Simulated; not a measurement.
Relaxing bismuth (diamond)

Level of theory: DFT, revPBE, plane waves (420 eV) with PAW, scalar-relativistic. (PAW data from PBE, frozen cores regenerated.)

k-point mesh 8×8×8, Fermi-Dirac smearing 0.1 eV, no spin polarisation. Cell and atoms relax.

Starting structure:

```
Bi
1.0
     0.00000    3.50330    3.50330
     3.50330    0.00000    3.50330
     3.50330    3.50330    0.00000
Bi
2
Direct
  0.12500 0.12500 0.12500
  0.87500 0.87500 0.87500
```

Task: The pressure at the start is 5.4 GPa. By how much does the volume change?

Result: From 43.00 to 49.74 Å³ per atom, 15.7 %. The final cell has a = 7.355 Å.

Task: How much energy does the relaxation gain?

Result: 99.5 meV per atom.

Path of the relaxation (the plane waves are chosen anew near the end, which can shift the energy a little):

```json
{"step": "0", "E − E(final) (meV/atom)": "99.54", "V (Å³/atom)": "42.996", "P (GPa)": "5.36", "max force (eV/Å)": "0.000"}
{"step": "1", "E − E(final) (meV/atom)": "0.77", "V (Å³/atom)": "49.596", "P (GPa)": "0.10", "max force (eV/Å)": "0.000"}
{"step": "2", "E − E(final) (meV/atom)": "0.74", "V (Å³/atom)": "49.739", "P (GPa)": "0.02", "max force (eV/Å)": "0.000"}
{"step": "3", "E − E(final) (meV/atom)": "0.00", "V (Å³/atom)": "49.739", "P (GPa)": "0.02", "max force (eV/Å)": "0.000"}
```

Run time: the revPBE relaxation behind this (2 atoms in its input) took 4.8 s of wall time on 2 threads (processor not recorded). The program was a development build.
